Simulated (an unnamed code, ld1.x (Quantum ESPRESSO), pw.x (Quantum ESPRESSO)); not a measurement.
**From atom to crystal: TM potential for ruthenium (Ru)**

Ru (Z = 44), norm-conserving Troullier–Martins (Kleinman–Bylander form), made with ld1.x (Quantum ESPRESSO) 7.5 (PBEsol, scalar-relativistic). Core [Kr], reference 4d7 5s1 5p0. Waves: 5s (bound): rc 2.45 bohr; 4d (bound): rc 1.40 bohr; 5p (bound, empty): rc 3.10 bohr. Local part: the p channel. Core correction: none.

Atomic tests: cutoffs needed: 55 Ry and 70 Ry (the cutoffs (Ry, on a coarse ladder) from which the occupation-weighted sum of valence levels, in a spherical-Bessel basis at the reference potential, stays within 10 and 1 mRy of its value at 400 Ry); ghost test: no extra level below or beside the all-electron valence levels (s, d, p, f tested) (spherical-Bessel basis up to 400 Ry, 20 bohr box); configuration tests: 1 of 7 tests not solved or not reliable.

Crystal test: bcc Ru in pw.x 7.5, no spin, 15³ k-points, Fermi–Dirac smearing 0.01 Ry, cutoffs 85/340 Ry. The reference is all-electron LAPW (unnamed code) with the same functional, mesh and smearing; V0 and B0 come from Birch–Murnaghan fits to the pressures at five volumes. Errors are pseudo minus all-electron; Δ is the rms difference of the E(V) curves that follow from these fits, minima aligned, over ±6 % about the mean V0. Mesh and smearing are coarse, so the numbers serve the comparison and aren't converged zero-temperature values; the lattice is a test structure that the element need not adopt.

All-electron: a0 = 3.021 Å (V0 = 13.79 Å³/atom), B0 = 307.4 GPa.

Task: How far does the potential miss the all-electron equation of state?

Result: mean pressure error (GPa): +55.53. The pressure does not cross zero within the volumes sampled, so no fit is given. The largest radius (3.10 bohr) exceeds half the bond length (2.47 bohr), so the spheres overlap, which is one possible source of error among others. This is a poor potential for the solid. Atomic configuration tests: 1 of 7 tests not solved or not reliable.

```
V (Å³/atom)  P all-electron (GPa)  P pseudo (GPa)
     13.080                 18.34           85.81
     13.424                  8.71           69.47
     13.768                  0.38           55.22
     14.112                 -6.82           42.79
     14.456                -13.03           31.94
```

Task: At the middle volume, how do free energy and pressure move when the wave cutoff is lowered (ecutrho kept at four times it)?

Result:

```csv
cutoff (Ry),shift of F (meV/atom),shift of P (GPa)
38,+2196.8,-102.01
51,+221.9,-16.45
68,+3.9,-0.61
```

Input at the middle volume:

```
&control
  calculation='scf', prefix='x', pseudo_dir='./', outdir='./tmp', tstress=.true., disk_io='none'
/
&system
  ibrav=0, nat=1, ntyp=1, ecutwfc=85, ecutrho=340, nbnd=11,
  occupations='smearing', smearing='fd', degauss=0.01
/
&electrons
  conv_thr=1e-09, mixing_beta=0.4, electron_maxstep=70
/
ATOMIC_SPECIES
Ru 1.0 Ru.UPF
CELL_PARAMETERS angstrom
  -1.50986096 1.50986096 1.50986096
  1.50986096 -1.50986096 1.50986096
  1.50986096 1.50986096 -1.50986096
ATOMIC_POSITIONS crystal
Ru 0.0000 0.0000 0.0000
K_POINTS automatic
15 15 15 0 0 0
```

```bash
pw.x < Ru.scf.in > Ru.scf.out
```

Lines of the output:

```
Message from routine setup:
     using ibrav=0 with symmetry is DISCOURAGED, use correct ibrav instead
     lattice parameter (alat)  =       4.9419  a.u.
     unit-cell volume          =      92.9111 (a.u.)^3
     number of electrons       =         8.00
     number of Kohn-Sham states=           11
     kinetic-energy cutoff     =      85.0000  Ry
     charge density cutoff     =     340.0000  Ry
     scf convergence threshold =      1.0E-09
     Exchange-correlation= PBESOL
     number of k points=   120  Fermi-Dirac smearing, width (Ry)=  0.0100
     iteration #  1     ecut=    85.00 Ry     beta= 0.40
     total energy              =     -32.92317664 Ry
     estimated scf accuracy    <       0.07558513 Ry
     iteration #  2     ecut=    85.00 Ry     beta= 0.40
     total energy              =     -32.92726707 Ry
     estimated scf accuracy    <       0.00568077 Ry
     iteration #  3     ecut=    85.00 Ry     beta= 0.40
     total energy              =     -32.92825631 Ry
     estimated scf accuracy    <       0.00004621 Ry
     iteration #  4     ecut=    85.00 Ry     beta= 0.40
     total energy              =     -32.92825757 Ry
     estimated scf accuracy    <       0.00000300 Ry
     iteration #  5     ecut=    85.00 Ry     beta= 0.40
     total energy              =     -32.92825815 Ry
     estimated scf accuracy    <       0.00000022 Ry
     iteration #  6     ecut=    85.00 Ry     beta= 0.40
     total energy              =     -32.92825820 Ry
     estimated scf accuracy    <          3.8E-09 Ry
     iteration #  7     ecut=    85.00 Ry     beta= 0.40
     the Fermi energy is    16.8497 ev
!    total energy              =     -32.92825820 Ry
     estimated scf accuracy    <          1.0E-10 Ry
     smearing contrib. (-TS)   =      -0.00821812 Ry
     The total energy is F=E-TS. E is the sum of the following terms:
     one-electron contribution =      12.48412477 Ry
     hartree contribution      =       2.16569201 Ry
     xc contribution           =      -6.75445554 Ry
     ewald contribution        =     -40.81540132 Ry
     convergence has been achieved in   7 iterations
          total   stress  (Ry/bohr**3)                   (kbar)     P=      552.22
     Message from routine punch:
     Nothing written, as per user request (disk_io='none')
```

The run at the middle volume (120 k-points, 7 iterations) took about 16 s on one core of a shared host (Neoverse-V1, 32 threads, 247 GiB, load 21).
